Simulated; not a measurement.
The guess for Cd₃S₅ was made by a generator: random cell by space group and Wyckoff sites (P-62m, No. 189). Lengths were set from tabulated atomic sizes, so they are only a guess.

```
Cd S
1.0
     5.81785    0.00000    0.00000
    -2.90892    5.03840    0.00000
     0.00000    0.00000    7.94438
Cd S
3 5
Direct
  0.58738 0.00000 0.50000
  0.00000 0.58738 0.50000
  0.41262 0.41262 0.50000
  0.33333 0.66667 0.27413
  0.33333 0.66667 0.72587
  0.66667 0.33333 0.72587
  0.66667 0.33333 0.27413
  0.00000 0.00000 0.50000
```

The calculation used an electronic-structure code, DFT PBE, scalar-relativistic, plane waves, PAW. Cutoff 420 eV, Gaussian smearing, Γ-centred meshes. Cell and atoms relax first on a coarse mesh, the cell is then made exact in the group found at 0.06 to 0.08 Å, and last on a converged mesh; the steps can't lower the symmetry of their start. No spin polarisation.

A guess keeps its type if space group and coordination stay and the shape of the cell changes little (axis ratios within about 15 %, angles within 6°); the volume may change.

**Question.** Will the relaxed cell still be of the starting type?

**Answer.** It doesn't keep its type. The symmetry stays P-62m (No. 189). The volume per atom shrinks by 6.5 %, from 29.1 to 27.2 Å³. The shortest distance goes from 2.40 Å (Cd–S) to 2.09 Å (S–S). The ratio c/a of the conventional cell changes by a factor of 0.52. Counting neighbours within 15 % of an atom's shortest distance, the start has Cd 5, S 3 and the end Cd 5, S 1/3. In detail, at the end Cd is surrounded by 1 S at 2.46 Å and 4 S at 2.74 Å; S on a site of symmetry 3 is surrounded by 1 S at 2.09 Å and 3 Cd at 2.74 Å; around S on a site of symmetry -62m lie 3 Cd at 2.46 Å.

```
CELL_PARAMETERS angstrom
7.07904 0.00000 0.00000
-3.53952 6.13063 0.00000
0.00000 0.00000 5.01881
ATOMIC_POSITIONS crystal
Cd 0.65227 0.00000 0.50000
Cd 0.00000 0.65227 0.50000
Cd 0.34773 0.34773 0.50000
S 0.33333 0.66667 0.20778
S 0.33333 0.66667 0.79222
S 0.66667 0.33333 0.79222
S 0.66667 0.33333 0.20778
S 0.00000 0.00000 0.50000
```

Energies over the elements count from the elements' standard structures at the same level, with no fitted energy shifts.

**Question.** At what energy does it end?

**Answer.** −0.24 eV/atom.

The last run used a 6×6×6 mesh for its 8-atom cell and Gaussian smearing of 0.10 eV. The reference form of S is held partly by dispersion forces, which this level lacks. A later test with randomly moved atoms led to a structure 29 meV/atom lower, so this end is a saddle point or a shallow minimum. Another cell of the same search, in C2, lies 91 meV/atom lower, so this cell isn't the stable form at this level.

In counts of neighbours, a slash parts the counts of unlike sites.

Time and hardware: 3 of the runs behind this (PBE cell relaxation; inputs of 8 atoms) took 42 s to 2 min of wall time each, on one thread of AMD EPYC 9R45 (Zen 5). Launch command: `dft run input.yaml --threads 1 --pin off --max-ram 2560MiB --backend cpu --events-out ev --progress --plain --runs-dir out`. The hosts were shared with other jobs. The program was a development build.
